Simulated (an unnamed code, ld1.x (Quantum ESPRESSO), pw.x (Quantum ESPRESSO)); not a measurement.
## Rh: does the PAW potential hold in the solid?

rhodium, PAW, made with ld1.x (Quantum ESPRESSO) 7.5 (PBEsol, scalar-relativistic). Core [Kr], reference 4d8 5s1 5p0. Waves: 5s (bound): rcut 2.00, rcutus 2.40 bohr; 5s channel at 2.45 Ry: rcut 2.00, rcutus 2.40 bohr; 5p (bound, empty): rcut 3.35, rcutus 3.85 bohr; 5p channel at 5.25 Ry: rcut 3.35, rcutus 3.85 bohr; 4d (bound): rcut 1.15, rcutus 1.45 bohr; 4d channel at 3.15 Ry: rcut 1.15, rcutus 1.45 bohr. Local part: all-electron potential smoothed inside 2.70 bohr (lloc = -1). Core correction: a·sin(br)/r model core, default radius (core density twice the valence density). Augmentation charge: PSQ, inside the norm-conserving radii.

Crystal test: diamond Rh in pw.x 7.5, no spin, 9³ k-points, Fermi–Dirac smearing 0.01 Ry, cutoffs 110/880 Ry. The reference is all-electron LAPW (unnamed code) with the same functional, mesh and smearing; V0 and B0 come from Birch–Murnaghan fits to the pressures at five volumes. Errors are pseudo minus all-electron; Δ is the rms difference of the E(V) curves that follow from these fits, minima aligned, over ±6 % about the mean V0. Mesh and smearing are coarse, so the numbers serve the comparison and aren't converged zero-temperature values; the lattice is a test structure that the element need not adopt.

```tsv
V (Å³/atom)	P all-electron (GPa)	P pseudo (GPa)
19.129	8.34	8.43
19.633	3.75	4.35
20.136	-0.19	0.75
20.639	-3.57	-2.43
21.143	-6.47	-5.21
```

All-electron: a0 = 5.439 Å (V0 = 20.11 Å³/atom), B0 = 146.8 GPa.

Pseudopotential: mean pressure error (GPa): +0.81; a0 (Å): 5.451; a0 error (%): +0.23; B0 error (%): -10.1; Δ (meV/atom): 4.0. The largest radius (3.85 bohr) exceeds half the bond length (2.23 bohr), so the spheres overlap, which is one possible source of error among others. This is a poor potential for the solid.

At the middle volume, how do free energy and pressure move when the wave cutoff is lowered (ecutrho held at 880 Ry)?

| cutoff (Ry) | shift of F (meV/atom) | shift of P (GPa) |
| --- | --- | --- |
| 50 | +81.9 | -3.80 |
| 66 | +43.6 | -0.65 |
| 88 | +2.4 | -0.17 |

The run at the middle volume (35 k-points, 9 iterations) took about 96 s on one core of a shared host (Neoverse-V1, 32 threads, 247 GiB, load 19).
